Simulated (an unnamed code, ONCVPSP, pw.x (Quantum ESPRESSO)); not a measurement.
# From atom to crystal: ONCV potential for thorium (Th)

thorium, optimised norm-conserving Vanderbilt (ONCV), made with ONCVPSP 4.0.1 (PBEsol, scalar-relativistic). Core [Xe] 4f14 5d10, reference 6s2 6p6 6d1 (charge +3). Waves: 6s: rc 2.30 bohr, ncon 4, nbas 7, qcut 6.1 1/bohr, 1 projector; 6p: rc 3.20 bohr, ncon 4, nbas 9, qcut 4.5 1/bohr, 2 projectors, debl 2.8 Ha; 6d: rc 3.85 bohr, ncon 5, nbas 10, qcut 4.6 1/bohr, 2 projectors, debl 3.2 Ha; f scattering state at 0.13 Ha: rc 4.15 bohr, ncon 3, nbas 8, qcut 2.6 1/bohr, 2 projectors, debl 3.2 Ha. Local part: polynomial inside 1.75 bohr (lpopt 5, dvloc0 1 Ha). Core correction: Teter function fitted to the true core (icmod 2), fcfact 0.7.

In the p channel the program set the typed energies aside and used -1.664, 0.050 Ha. In the d channel the program set the typed energies aside and used -0.840, 0.050 Ha. In the f channel the program set the typed energies aside and used -0.953, 0.050 Ha.

Atomic tests: cutoffs needed: 12 Ha and 14 Ha (the cutoffs (Ha) at which the residual kinetic energy of the hardest occupied pseudo-wave falls to 1 and 0.1 mHa per electron) The cutoffs count occupied waves only; projector 2 of the f channel, the hardest unoccupied one, needs 30 Ha at the loose tolerance.; ghost test: ghosts flagged at negative energy: s at -28.5 eV; no localised positive-energy state flagged; a true bound ghost makes a file unfit for plane-wave use; configuration tests: 2 of 4 tests not solved or not reliable.

Crystal test: bcc Th in pw.x 7.5, no spin, 12³ k-points, Fermi–Dirac smearing 0.01 Ry, cutoffs 50/200 Ry. The reference is all-electron LAPW (unnamed code) with the same functional, mesh and smearing; V0 and B0 come from Birch–Murnaghan fits to the pressures at five volumes. Errors are pseudo minus all-electron; Δ is the rms difference of the E(V) curves that follow from these fits, minima aligned, over ±6 % about the mean V0. Mesh and smearing are coarse, so the numbers serve the comparison and aren't converged zero-temperature values; the lattice is a test structure that the element need not adopt.

The all-electron pressure does not pass through zero within these volumes, so pressures are compared.

Problem. How far does the potential miss the all-electron equation of state?

Solution. converged, but broken (pressure over 100 GPa off). The largest radius (4.15 bohr) exceeds half the bond length (3.30 bohr), so the spheres overlap, which is one possible source of error among others. The pseudo pressure rises with volume over the whole range, a mechanical instability. Note: ghosts flagged at negative energy: s at -28.5 eV; no localised positive-energy state flagged. A true bound ghost makes a file unfit for plane-wave use. Atomic configuration tests: 2 of 4 tests not solved or not reliable. A pressure error of this size marks a broken potential; the numbers have no physical meaning.

| V (Å³/atom) | P all-electron (GPa) | P pseudo (GPa) |
| --- | --- | --- |
| 31.235 | -0.52 | -183.82 |
| 32.057 | -2.09 | -153.88 |
| 32.879 | -3.48 | -119.30 |
| 33.701 | -4.70 | -86.89 |
| 34.523 | -5.77 | -60.64 |

Problem. At the middle volume, how do free energy and pressure move when the wave cutoff is lowered (ecutrho kept at four times it)?

Solution.

```
cutoff (Ry)  shift of F (meV/atom)  shift of P (GPa)
         22                +1341.7            +33.86
         30                 +735.5            +20.18
         40                 +264.7             +7.88
```

The run at the middle volume (72 k-points, 19 iterations) took about 60 s on one core of a shared host (Intel(R) Xeon(R) Platinum 8259CL CPU @ 2.50GHz, 96 threads, 755 GiB, load 80).
